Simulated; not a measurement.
## A Si vacancy next to a C vacancy in 4H-SiC, 94 atoms, charge 0 (k site)

All numbers come from an electronic-structure code (PAW, plane waves, no spin–orbit coupling) at the single k point (¼, ¼, ¼) without its symmetry partners. The atoms were relaxed with PBEsol in a fixed cell; other functionals are single points on those atoms unless said otherwise. The valence top and gap of the host come from its small cell on a dense mesh, with the band extrema sought between the mesh points, lined up by the mean potential, PBEsol gap 2.12 eV, r²SCAN gap 2.60 eV.

Cell: a = 9.234 Å, b = 10.663 Å, c = 10.076 Å, α = 90.00°, β = 90.00°, γ = 90.00°.

Nearest atoms after relaxation, from the placed atom (for vacancies from the middle of the vacant sites): Si at 2.37 Å, Si at 2.38 Å, Si at 2.39 Å, C at 2.50 Å, C at 2.52 Å, C at 2.53 Å, C at 2.93 Å, C at 3.17 Å.

Chemical potentials μ are those of reference phases of the elements at zero temperature by the same functional (the usual solids, diamond for C, grey Sn, and the molecules H2, N2, O2, F2, Cl2, Br2 and S8).

| functional | E(defect) − E(host) − Σ nμ + q·E_VBM (eV) | monopole (eV) | alignment (eV) | formation energy at E_F = VBM (eV) | moment (μB) | wall time, shared host |
| --- | --- | --- | --- | --- | --- | --- |
| PBEsol | 8.61 | 0.00 | 0.00 | 8.61 | 0 (no spin) | 27 s on NVIDIA H100 (relaxation) |

Estimate the formation energy and moment that r²SCAN gives on these atoms.

9.12 eV at E_F = VBM, moment 0 (no spin).

r²SCAN one-electron levels near the gap (the ten most localised at most), from the host's valence top:

```tsv
level (eV)	spin	filling	atoms sharing it	element of the atom with most weight
-0.29	both	2.00	59.8	spread
-0.18	both	2.00	16.1	C
0.78	both	1.33	8.1	C
0.79	both	0.67	8.0	C
2.24	both	0.00	11.5	Si
2.58	both	0.00	9.9	Si
```

The runs had no spin polarisation though PBEsol leaves holes or close levels at the Fermi level; a state of higher spin may be lower.

All elements are taken at their own reference at once; growth conditions shift these energies, within the limits that competing phases set.

One k point and a cell of this size can leave errors of several tenths of an eV in such numbers.
